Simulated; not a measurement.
# PaAs (rocksalt): the equilibrium volume

Aim: the volume at which the pressure of PaAs (rocksalt) vanishes. The cell was built by placing the elements on the sites of a structure type; the runs don't test whether it is the stable form.

Method: DFT PBE+U (U_eff = 3 eV on Pa 5f), scalar-relativistic, plane waves, PAW.

1 further run of the same task is left out (it didn't finish).

**1. The system as given**

The structure is cubic, space group Fm-3m (No. 225). Conventional cell: a = 6.139 Å, b = 6.139 Å, c = 6.139 Å, α = 90.00°, β = 90.00°, γ = 90.00°. Pa (site symmetry m-3m) has 6 As at 3.07 Å as nearest neighbours. As (site symmetry m-3m) has 6 Pa at 3.07 Å as nearest neighbours.

As a file:

```cif
data_structure
_symmetry_space_group_name_H-M 'Fm-3m'
_symmetry_Int_Tables_number 225
_cell_length_a 6.1395
_cell_length_b 6.1395
_cell_length_c 6.1395
_cell_angle_alpha 90.000
_cell_angle_beta 90.000
_cell_angle_gamma 90.000
_cell_volume 231.41
loop_
_atom_site_label
_atom_site_type_symbol
_atom_site_symmetry_multiplicity
_atom_site_Wyckoff_symbol
_atom_site_fract_x
_atom_site_fract_y
_atom_site_fract_z
_atom_site_occupancy
Pa1 Pa 4 b 0.50000 0.00000 0.00000 1
As1 As 4 a 0.00000 0.00000 0.00000 1
```

Starting moments: Pa 2.00 μB.

**2. Seeding the open shells on a coarse mesh**

input.yaml reads:

```yaml
crystal:
  lattice:
    - [0.0, 3.069730106, 3.069730106]
    - [3.069730106, 0.0, 3.069730106]
    - [3.069730106, 3.069730106, 0.0]
  atoms:
    - { symbol: Pa, position: [0.5, 0.5, 0.5], spin: 2.0 }
    - { symbol: As, position: [0.0, 0.0, 0.0] }
basis:
  ecutwfc: 420
  ecutrho_ratio: 4
kpoints:
  mp_grid: { grid: [4, 4, 4] }
hamiltonian:
  xc: pbe
  hubbard: { sites: [{ species: Pa, l: f, u_eff: 3.0 }] }
scf:
  occupations: { method: gaussian, width: 0.05 }
output:
  forces: true
  stress: true
  eigenvalues: true
  populations: true
  hubbard: { sites: [{ species: Pa, l: f }] }
magnetization:
  spin_polarized: true
```

The program printed:

```text
Warning: RAYON_NUM_THREADS=2 ignored (pool sized by the plan → 2); use --threads N
Pa: projections on atomic orbitals take those of the free atom [Xe 4f14 5d10] 5f2 6s2 6p6 6d1 7s2, of charge +0.00 (hamiltonian.pseudopotentials.projection_atoms); the dataset's partial waves leave at most 6.5e-5 of an orbital's norm unspanned inside its sphere
As: projections on atomic orbitals take those of the free atom [Ar] 3d10 4s2 4p3, of charge +0.00 (hamiltonian.pseudopotentials.projection_atoms); the dataset's partial waves leave at most 1.7e-6 of an orbital's norm unspanned inside its sphere
band count auto-derived: 24, from the close of a first SCF at 19 (N_el = 28.0; filled up to band 14; 19 by the electrons, moments and atoms)
Engine: dft, x86_64-unknown-linux-gnu
Pseudopotentials: kind: paw
Pseudopotential: Pa, paw, valence charge 13, recommended cutoff 420 eV (normal), Pa.paw
Pseudopotential: As, paw, valence charge 15, recommended cutoff 420 eV (normal), As.paw
Functional definition: PBE
  parameter kappa = 0.804
  parameter beta = 0.06672455060314922
  exchange = pbe_x(kappa = kappa, mu = beta*pi^2/3)
  correlation = pbe_c(beta = beta)
Crystal: 2 atoms, lattice volume = 57.854 Å³
Basis set: ecut = 420 eV, 1139 PW (Γ), exchange–correlation on 60×60×60 points (8 copies of the dense FFT grid, shifted against one another)
Bands: 19, of which v1, the nominal top of the filled ones, is band 14 counted from 1 (13 counted from 0)
Symmetry: 48 space group operations
Space group: Fm-3m (ITA 225), of the structure as read, at distance tolerance 3.9e-5 Å
Magnetic group: BNS 225.116 (UNI 1618), of the structure as read, at distance tolerance 3.9e-5 Å
k-points: 8 of 64
Non-local potential: Pa, projectors of the file, l = 0: 3, l = 1: 2, l = 2: 2, l = 3: 3
Non-local potential: As, projectors of the file, l = 0: 2, l = 1: 2, l = 2: 3, l = 3: 1
PAW form: soft (Blöchl's): semilocal exchange-correlation on the pseudo side does not see the compensation charge
PAW one-centre angular grid: Pa, 590 points (default); XC on 64 Gauss nodes
PAW one-centre angular grid: As, 590 points (default); XC on 64 Gauss nodes
Initial density: superposition of atomic densities (chi_scale 0.1, normalization cell)
Starting moments: Σ|m| = 2 μB on 1 of 2 sites
Initial wavefunctions: pseudopotential atomic-orbital guess
Functional: x = pbe(κ = 0.804, μ = 0.2195149727645171), c = pbe(β = 0.06672455060314922)
SCF iter   1: F=—  HF=-18504.112424 eV  |F-HF|=—  |Δ(HF+E_count)|=         —  Δρ=4.55e-2 (↑4.55e-2 ↓2.50e-2)  dr2=3.86e0  dr2_m=2.57e-1  M=0.856 μB ∫|m|=0.921 μB  β_m=0.30  ethr=3.10e-3  ⟨swp⟩=4.1  Hψ=1188  notcnv=0
preconditioner: auto → Kerker (q_TF=auto, 2.417 Å⁻¹)  [metal: Δε(μ)=0.047 eV  Ē_g=6.046 eV  σ=0.050 eV  W_gap=0.48  n_scr=14 (ndim 8)  ℏωp=15.4 eV  f_vac=0.000  D(μ)=2.91/eV (n_scr^D=26)]
spin=Collinear: Kerker preconditioning applied to the charge; magnetization (m = ρ↑ − ρ↓) channel mixes plain (no charge-response kernel on spin).
SCF iter   2: F=—  HF=-18503.730168 eV  |F-HF|=—  |Δ(HF+E_count)|=   3.82e-1  Δρ=2.62e-2 (↑2.62e-2 ↓1.77e-2)  dr2=1.45e0  dr2_m=9.90e-2  M=0.876 μB ∫|m|=0.958 μB  β_m=0.30  ethr=3.10e-3  ⟨swp⟩=2.4  Hψ=530  notcnv=0  defer=12
preconditioner: auto → none  [insulator: Δε(μ)=0.087 eV  Ē_g=5.475 eV  σ=0.050 eV  W_gap=0.63  n_scr=14 (ndim 8)  ℏωp=15.4 eV  f_vac=0.000  D(μ)=2.20/eV (n_scr^D=14)  ε∞_Penn≈8.9]
SCF iter   3: F=—  HF=-18503.548542 eV  |F-HF|=—  |Δ(HF+E_count)|=   1.82e-1  Δρ=2.90e-2 (↑2.90e-2 ↓8.28e-3)  dr2=5.41e-1  dr2_m=1.34e-1  M=1.415 μB ∫|m|=1.513 μB  β_m=1.00  ethr=3.10e-3  ⟨swp⟩=3.2  Hψ=574  notcnv=0  defer=11
SCF iter   4: F=—  HF=-18503.579215 eV  |F-HF|=—  |Δ(HF+E_count)|=   3.07e-2  Δρ=2.06e-2 (↑2.06e-2 ↓6.60e-3)  dr2=2.90e-1  dr2_m=8.55e-2  M=0.897 μB ∫|m|=1.009 μB  β_m=0.30  ethr=1.93e-3  ⟨swp⟩=2.8  Hψ=644  notcnv=0  defer=9
SCF iter   5: F=—  HF=-18503.604038 eV  |F-HF|=—  |Δ(HF+E_count)|=   2.48e-2  Δρ=1.82e-2 (↑1.82e-2 ↓3.51e-3)  dr2=2.70e-1  dr2_m=4.79e-2  M=0.872 μB ∫|m|=0.974 μB  β_m=0.30  ethr=1.04e-3  ⟨swp⟩=2.0  Hψ=383  notcnv=0  defer=9
SCF iter   6: F=—  HF=-18503.580483 eV  |F-HF|=—  |Δ(HF+E_count)|=   2.36e-2  Δρ=5.61e-3 (↑5.61e-3 ↓1.91e-3)  dr2=1.42e-2  dr2_m=6.61e-3  M=0.951 μB ∫|m|=1.055 μB  β_m=1.00  ethr=9.64e-4  ⟨swp⟩=2.2  Hψ=398  notcnv=0  defer=9
SCF iter   7: F=—  HF=-18503.603645 eV  |F-HF|=—  |Δ(HF+E_count)|=   2.32e-2  Δρ=4.67e-3 (↑4.67e-3 ↓1.17e-3)  dr2=5.03e-3  dr2_m=3.47e-3  M=0.959 μB ∫|m|=1.056 μB  β_m=1.00  ethr=5.07e-5  ⟨swp⟩=2.4  Hψ=457  notcnv=0  defer=10
SCF iter   8: F=—  HF=-18503.642382 eV  |F-HF|=—  |Δ(HF+E_count)|=   3.87e-2  Δρ=7.12e-3 (↑7.12e-3 ↓2.15e-3)  dr2=3.40e-2  dr2_m=3.65e-3  M=0.969 μB ∫|m|=1.070 μB  β_m=1.00  ethr=1.80e-5  ⟨swp⟩=2.2  Hψ=451  notcnv=0  defer=9
SCF iter   9: F=—  HF=-18503.691178 eV  |F-HF|=—  |Δ(HF+E_count)|=   4.88e-2  Δρ=9.85e-3 (↑9.85e-3 ↓3.61e-3)  dr2=1.09e-1  dr2_m=5.44e-3  M=0.969 μB ∫|m|=1.088 μB  β_m=1.00  ethr=1.80e-5  ⟨swp⟩=2.7  Hψ=528  notcnv=0  defer=9
SCF iter  10: F=—  HF=-18503.726026 eV  |F-HF|=—  |Δ(HF+E_count)|=   3.48e-2  Δρ=1.14e-2 (↑1.14e-2 ↓4.38e-3)  dr2=1.55e-1  dr2_m=7.32e-3  M=1.013 μB ∫|m|=1.140 μB  β_m=1.00  ethr=1.80e-5  ⟨swp⟩=2.2  Hψ=510  notcnv=0  defer=9
[... 5 lines left out ...]
spin-set hold released at iteration 14 (site moments contracting): the magnetisation degrees of freedom join the quasi-Newton model from the next iteration; the mixer history was flushed
[... 13 lines left out ...]
SCF 1, on 19 bands, converged in 27 iterations: F = -18503.757826 eV; the run's SCF on all bands comes behind
The result of the SCF on 19 bands, without a stress, told ahead of the SCF on all bands, whose result is the run's:
SCF converged after 27 iterations
Magnetization: 1.5572 μB (14.7786 up, 13.2214 down)
Absolute magnetization: 1.6634 μB (∫|ρ↑−ρ↓|, with the PAW one-centre terms)
Spin contamination: 0.0405 ħ² per cell (⟨S²⟩ above its minimum at these occupations)
Per-site moments (μB) at R_I (Å): [(1.2592331508503365, 1.2662636687250002), (-0.04463086591583155, 1.2662636687250002)]
Free energy (F): -18503.757826 eV
Harris-Foulkes:  -18503.757826 eV  (|F-HF|=1.06e-9)
Internal energy: -18503.749713 eV  (E = F + TS)
E sigma→0 (E₀):  -18503.753770 eV
Entropy (-TS):   -0.008113 eV (-4.056 meV/atom)
Fermi energy:    12.663342 eV
--- Per-component energies (eV) ---
  E_band       = -239.219623
  E_kinetic    = 344.233614
  E_local      = -2314.213348  (includes V_loc(G=0)·N_el)
  E_nonlocal   = -473.851096
  E_hartree    = 1165.588543
  E_xc         = -309.967215
  E_vxc        = -251.869467  (∫ρ·V_xc dr)
  E_hubbard    = 1.475211  (on-site DFT+U / exact-exchange correction)
  E_vhub       = 0.486644  (the Hubbard potential's part of the band-sum identity)
  E_paw        = -14300.187476  (= ΣΔE_a)
  E_vpaw       = 124.819005  (= ΣTr[D̂ρ^β])
  E_aug_tail   = 0.000011  (compensation charges beyond the density's cutoff)
  E_ewald      = -2616.827958
  E_smearing   = -0.008113  (= −TS)
  E_closure    = 0.000000  (closes the sum)
  Σ components = -18503.757826   (vs F -18503.757826, Δ=0.00e0)
--- Forces (eV/Å), atoms counted from 1 ---
  atom   1  Pa     0.00000000    -0.00000000     0.00000000
  atom   2  As    -0.00000000     0.00000000    -0.00000000
  max |Σ_I F_I| component: 4.02e-29 eV/Å
--- Band table (eV; the first three rows and the last of 16) ---
  k-point 0 ↑: bands = ["-30.3504", "-22.6663", "-22.6663", "-22.6530", "-22.6530", "-22.6530", "-6.6848", "-6.6848", "-6.6848", "1.1555", "10.7081", "10.7081", "10.7081", "12.5430", "12.5430", "12.5430", "13.4710", "13.4710", "13.5415"]
  k-point 1 ↑: bands = ["-30.3438", "-22.6665", "-22.6665", "-22.6529", "-22.6528", "-22.6528", "-6.9292", "-6.7002", "-6.7002", "1.8556", "8.8761", "9.9309", "9.9309", "12.2050", "12.7328", "12.7328", "13.4419", "13.4419", "13.7362"]
  k-point 2 ↑: bands = ["-30.3373", "-22.6667", "-22.6667", "-22.6528", "-22.6525", "-22.6525", "-7.1505", "-6.7149", "-6.7149", "2.6700", "7.4889", "9.3625", "9.3625", "12.3722", "12.6826", "12.6826", "13.9931", "13.9939", "13.9939"]
  k-point 7 ↓: bands = ["-29.6051", "-22.6769", "-22.6756", "-22.6631", "-22.6631", "-22.6627", "-6.3042", "-6.3042", "-6.2229", "2.0992", "9.3391", "10.1401", "10.1401", "13.5962", "13.5962", "14.7185", "14.7185", "14.8396", "14.8484"]
Bands: 24, of which v1, the nominal top of the filled ones, is band 14 counted from 1 (13 counted from 0)
Initial density: handed on by an earlier stage of this run
Starting moments: Σ|m| = 2 μB on 1 of 2 sites; this step starts from the density that it was given
[... 2 lines left out ...]
preconditioner: auto → none  [insulator: Δε(μ)=0.075 eV  Ē_g=6.139 eV  σ=0.050 eV  W_gap=0.65  n_scr=14 (ndim 8)  ℏωp=15.4 eV  f_vac=0.000  D(μ)=6.49/eV (n_scr^D=88)  ε∞_Penn≈7.3]
[... 1 line left out ...]
SCF 2 converged in 2 iterations: F = -18503.757826 eV  dr2 = 5.45e-9
Symmetry: 16 space group operations
k-points: 13 of 64
Initial density: read from a saved state, or passed on in memory by an earlier SCF of this step, an earlier step, the calling program or the single point that the run made first
[... 1 line left out ...]
preconditioner: auto → none  [insulator: Δε(μ)=0.453 eV  Ē_g=11.909 eV  σ=0.050 eV  W_gap=0.50  n_scr=14 (ndim 8)  ℏωp=19.5 eV  f_vac=0.000  D(μ)=1.42/eV (n_scr^D=14)  ε∞_Penn≈3.7]
[... 5 lines left out ...]
SCF 3 converged in 6 iterations: F = -18504.237077 eV  dr2 = 3.19e-8
Symmetry: 12 space group operations
[... 1 line left out ...]
preconditioner: auto → none  [insulator: Δε(μ)=0.107 eV  Ē_g=11.927 eV  σ=0.050 eV  W_gap=0.85  n_scr=14 (ndim 8)  ℏωp=19.5 eV  f_vac=0.000  D(μ)=1.07/eV (n_scr^D=8)  ε∞_Penn≈3.7]
[... 1 line left out ...]
preconditioner: auto → Kerker (q_TF=auto, 2.417 Å⁻¹)  [metal: Δε(μ)=0.008 eV  Ē_g=12.282 eV  σ=0.050 eV  W_gap=0.08  n_scr=14 (ndim 8)  ℏωp=19.5 eV  f_vac=0.000  D(μ)=7.78/eV (n_scr^D=112)]
spin=Collinear: Kerker preconditioning applied to the charge; magnetization (m = ρ↑ − ρ↓) channel mixes plain (no charge-response kernel on spin).
[... 5 lines left out ...]
SCF 4 converged in 7 iterations: F = -18504.166934 eV  dr2 = 1.32e-8
[... 1 line left out ...]
preconditioner: auto → none  [insulator: Δε(μ)=0.102 eV  Ē_g=11.911 eV  σ=0.050 eV  W_gap=0.68  n_scr=14 (ndim 8)  ℏωp=19.5 eV  f_vac=0.000  D(μ)=1.14/eV (n_scr^D=8)  ε∞_Penn≈3.7]
[... 1 line left out ...]
preconditioner: auto → Kerker (q_TF=auto, 2.417 Å⁻¹)  [metal: Δε(μ)=0.047 eV  Ē_g=6.124 eV  σ=0.050 eV  W_gap=0.49  n_scr=14 (ndim 8)  ℏωp=15.4 eV  f_vac=0.000  D(μ)=3.52/eV (n_scr^D=26)]
spin=Collinear: Kerker preconditioning applied to the charge; magnetization (m = ρ↑ − ρ↓) channel mixes plain (no charge-response kernel on spin).
[... 5 lines left out ...]
SCF 5 converged in 7 iterations: F = -18504.380190 eV  dr2 = 1.02e-9
[... 2 lines left out ...]
preconditioner: auto → none  [insulator: Δε(μ)=0.305 eV  Ē_g=6.112 eV  σ=0.050 eV  W_gap=0.80  n_scr=14 (ndim 8)  ℏωp=15.4 eV  f_vac=0.000  D(μ)=3.16/eV (n_scr^D=26)  ε∞_Penn≈7.4]
[... 1 line left out ...]
SCF 6 converged in 2 iterations: F = -18504.380190 eV  dr2 = 2.04e-10
Symmetry: 6 space group operations
k-points: 14 of 64
Initial wavefunctions: those read from a saved state, or passed on in memory by an earlier step or the calling program
[... 10 lines left out ...]
SCF 7 converged in 9 iterations: F = -18504.380684 eV  dr2 = 4.15e-10
an SCF along what the orbitals of the run's state read of its open shells (or to have them read: on a GPU, or by another smearing), with 42 of the crystal's symmetry operations given up (14 k-points in place of 8), reached no lower state that the run goes on to. This is no proof of a minimum
Symmetry: 4 space group operations
k-points: 24 of 64
[... 8 lines left out ...]
SCF iter   8: F=-18504.383298 eV  HF=-18504.383298 eV  |F-HF|=7.86e-10  |Δ(HF+E_count)|=   3.04e-7  Δρ=1.92e-6 (↑1.92e-6 ↓1.89e-6)  dr2=2.76e-9  dr2_m=1.12e-9  M=1.034 μB ∫|m|=1.140 μB  ethr=3.55e-10  ⟨swp⟩=1.0  Hψ=3172  notcnv=0
SCF iter   9: F=-18504.383298 eV  HF=-18504.383298 eV  |F-HF|=8.08e-10  |Δ(HF+E_count)|=  4.00e-11  Δρ=1.93e-6 (↑1.93e-6 ↓1.90e-6)  dr2=2.75e-9  dr2_m=1.13e-9  M=1.034 μB ∫|m|=1.140 μB  ethr=9.85e-12  ⟨swp⟩=1.0  Hψ=3848  notcnv=0
SCF 8 converged in 9 iterations: F = -18504.383298 eV  dr2 = 2.75e-9
iter 1 solved again at ethr=9.81e-12 eV; its pass at ethr=3.10e-3 eV (dr2=2.75e-9 eV) is discarded
SCF iter   1: F=—  HF=-18504.383298 eV  |F-HF|=—  |Δ(HF+E_count)|=         —  Δρ=1.93e-6 (↑1.93e-6 ↓1.90e-6)  dr2=2.76e-9  dr2_m=1.13e-9  M=1.034 μB ∫|m|=1.140 μB  β_m=0.30  ethr=9.81e-12  ⟨swp⟩=2.1  Hψ=5233  notcnv=0
preconditioner: auto → Kerker (q_TF=auto, 2.417 Å⁻¹)  [metal: Δε(μ)=0.027 eV  Ē_g=6.110 eV  σ=0.050 eV  W_gap=0.29  n_scr=14 (ndim 8)  ℏωp=15.4 eV  f_vac=0.000  D(μ)=1.35/eV (n_scr^D=14)]
spin=Collinear: Kerker preconditioning applied to the charge; magnetization (m = ρ↑ − ρ↓) channel mixes plain (no charge-response kernel on spin).
SCF iter   2: F=-18504.383298 eV  HF=-18504.383298 eV  |F-HF|=8.08e-10  |Δ(HF+E_count)|=  9.53e-10  Δρ=1.46e-6 (↑1.46e-6 ↓1.39e-6)  dr2=1.36e-9  dr2_m=6.76e-10  M=1.034 μB ∫|m|=1.140 μB  ethr=9.81e-12  ⟨swp⟩=3.9  Hψ=2766  notcnv=0
SCF 9 converged in 2 iterations: F = -18504.383298 eV  dr2 = 1.36e-9
Symmetry: 2 space group operations
k-points: 36 of 64
iter 1 solved again at ethr=4.87e-12 eV; its pass at ethr=3.57e-6 eV (dr2=1.36e-9 eV) is discarded
SCF iter   1: F=—  HF=-18504.383298 eV  |F-HF|=—  |Δ(HF+E_count)|=         —  Δρ=1.46e-6 (↑1.46e-6 ↓1.39e-6)  dr2=1.36e-9  dr2_m=6.79e-10  M=1.034 μB ∫|m|=1.140 μB  ethr=4.87e-12  ⟨swp⟩=1.0  Hψ=9469  notcnv=0
spin=Collinear: Kerker preconditioning applied to the charge; magnetization (m = ρ↑ − ρ↓) channel mixes plain (no charge-response kernel on spin).
SCF iter   2: F=—  HF=-18504.383290 eV  |F-HF|=—  |Δ(HF+E_count)|=   8.36e-6  Δρ=4.61e-5 (↑3.50e-5 ↓4.61e-5)  dr2=4.18e-7  dr2_m=7.22e-7  M=1.034 μB ∫|m|=1.140 μB  ethr=3.57e-6  ⟨swp⟩=1.0  Hψ=6053  notcnv=0
SCF iter   3: F=—  HF=-18504.383296 eV  |F-HF|=—  |Δ(HF+E_count)|=   5.60e-6  Δρ=4.56e-6 (↑4.56e-6 ↓3.27e-6)  dr2=1.92e-8  dr2_m=3.74e-9  M=1.034 μB ∫|m|=1.140 μB  ethr=3.57e-10  ⟨swp⟩=1.8  Hψ=4827  notcnv=0
SCF iter   4: F=-18504.383298 eV  HF=-18504.383298 eV  |F-HF|=2.95e-10  |Δ(HF+E_count)|=   2.77e-6  Δρ=9.77e-7 (↑9.77e-7 ↓7.09e-7)  dr2=4.85e-10  dr2_m=2.87e-10  M=1.034 μB ∫|m|=1.140 μB  ethr=1.06e-10  ⟨swp⟩=1.0  Hψ=4758  notcnv=0
an SCF along what the orbitals of the run's state read of its open shells (or to have them read: on a GPU, or by another smearing), with 46 of the crystal's symmetry operations given up (36 k-points in place of 8), reached no lower state that the run goes on to. This is no proof of a minimum
SCF converged after 2 iterations
Stability not told: the SCF's own minimisation came to no verdict on its close; the lowest value that the minimisation read is 9.1e-3 (residual 1.0e-4): no lower mode is shown, and none is ruled out
Magnetization: 1.0340 μB (14.5170 up, 13.4830 down)
Absolute magnetization: 1.1204 μB (∫|ρ↑−ρ↓|, with the PAW one-centre terms)
Spin contamination: 0.0123 ħ² per cell (⟨S²⟩ above its minimum at these occupations)
Per-site moments (μB) at R_I (Å): [(0.9593095093099115, 1.2662636687250002), (-0.030743998409436014, 1.2662636687250002)]
Free energy (F): -18504.383298 eV
Harris-Foulkes:  -18504.383298 eV  (|F-HF|=8.08e-10)
Internal energy: -18504.381613 eV  (E = F + TS)
E sigma→0 (E₀):  -18504.382456 eV
Entropy (-TS):   -0.001685 eV (-0.843 meV/atom)
Fermi energy:    12.589674 eV
--- Per-component energies (eV) ---
  E_band       = -242.578357
  E_kinetic    = 343.842711
  E_local      = -2309.095020  (includes V_loc(G=0)·N_el)
  E_nonlocal   = -477.134026
  E_hartree    = 1162.936396
  E_xc         = -310.692034
  E_vxc        = -252.730638  (∫ρ·V_xc dr)
  E_hubbard    = 0.742805  (on-site DFT+U / exact-exchange correction)
  E_vhub       = -0.745605  (the Hubbard potential's part of the band-sum identity)
  E_paw        = -14298.154501  (= ΣΔE_a)
  E_vpaw       = 127.411427  (= ΣTr[D̂ρ^β])
  E_aug_tail   = 0.000013  (compensation charges beyond the density's cutoff)
  E_ewald      = -2616.827958
  E_smearing   = -0.001685  (= −TS)
  E_closure    = 0.000000  (closes the sum)
  Σ components = -18504.383298   (vs F -18504.383298, Δ=0.00e0)
--- Forces (eV/Å), atoms counted from 1 ---
  atom   1  Pa     0.00000000     0.00000000     0.00000000
  atom   2  As     0.00000000     0.00000000     0.00000000
  max |Σ_I F_I| component: 6.31e-30 eV/Å
--- Stress (GPa, compression-positive) ---
       -8.121091      -0.253049      -0.253049
       -0.253070      -8.327988      -0.561284
       -0.253070      -0.561284      -8.327988
  P = ⅓ Tr σ = -8.2590 GPa (-82.590 kbar)
--- Band table (eV; the first three rows and the last of 48) ---
  k-point 0 ↑: bands = ["-30.5686", "-22.6426", "-22.6421", "-22.6289", "-22.6272", "-22.6262", "-6.8225", "-6.8187", "-6.7980", "1.1772", "10.2858", "11.1761", "11.2182", "11.5237", "12.5439", "12.5673", "12.5942", "13.5006", "13.5254", "13.8598", "14.0479", "14.0739", "14.2296", "15.0480"]
  k-point 1 ↑: bands = ["-30.5623", "-22.6428", "-22.6423", "-22.6287", "-22.6270", "-22.6260", "-7.0533", "-6.8366", "-6.8145", "1.8718", "8.9852", "9.9889", "10.0617", "10.7470", "12.7730", "13.1880", "13.2797", "13.7084", "13.8705", "14.0042", "14.3205", "14.4455", "14.7700", "17.0651"]
  k-point 2 ↑: bands = ["-30.5560", "-22.6429", "-22.6424", "-22.6285", "-22.6267", "-22.6259", "-7.2678", "-6.8511", "-6.8292", "2.6876", "7.5557", "9.3843", "9.3995", "10.6889", "13.3846", "13.5716", "13.6771", "13.8124", "13.9856", "14.0839", "15.1482", "15.2155", "15.4188", "16.5515"]
  k-point 23 ↓: bands = ["-30.0175", "-22.6481", "-22.6476", "-22.6340", "-22.6316", "-22.6310", "-6.8266", "-6.4282", "-6.4125", "2.7057", "7.6216", "9.3974", "9.4545", "13.6441", "13.9466", "14.2106", "14.2309", "14.2934", "14.5006", "14.8333", "15.4754", "15.5403", "15.7013", "16.7693"]
Occupation matrices written to <dir>
--- Löwdin populations: 2 sites ---
  site symbol       q [e]    m [muB]
     0     Pa     12.8057     1.0823
     1     As     15.1513    -0.0504
  spilling = 0.001537 (of n_electrons = 28.000000)
--- Occupation matrices: 1 shell (run DFT+U table (all-electron-ortho-atomic); ε = 1.84e-3) ---
  Pa0 f_5F: site group Oh (m-3m)
  Pa0 f_5F up     Tr n = 1.2490  λ = 0.021 0.031 0.033 0.057 0.059 0.064 0.985  [xyz 0.58 (A2u 0.58) A2u(0.58) | 2× xz2 0.30 (T2u 0.97) T2u(0.97) | x(x2-3y2) 0.40 (T1u 0.88) T1u(0.88) | z3 0.47 (T1u 0.95) T1u(0.95) | z3 0.37 (T1u 0.99) T1u(0.99) | xyz 0.42 (T2u 0.48) T2u(0.48)]
  Pa0 f_5F dn     Tr n = 0.2384  λ = 0.010 0.023 0.028 0.029 0.049 0.050 0.050  [xyz 0.94 (A2u 0.94) A2u(0.94) | z(x2-y2) 0.46 (T2u 0.91) T2u(0.91) | 2× xz2 0.31 (T2u 1.00) T2u(1.00) | 3× z3 0.33 (T1u 0.99) T1u(0.99)]
  Tr n, λ and their labels are of the run-group-symmetrised matrices; stabiliser: 4 of 96 elements of G0×{1,Θ} (closed), max defect 8.2e-16 at τ = 3.9e-4
```

It took 3.8 min on 2 threads of an x86-64 CPU, shared host; peak memory 0.6 GiB.

Read off: volume 28.927 Å³/atom, pressure -8.26 GPa, metallic, moments in the atoms' spheres Pa 0.96 μB.

[end of part 1 of 4]
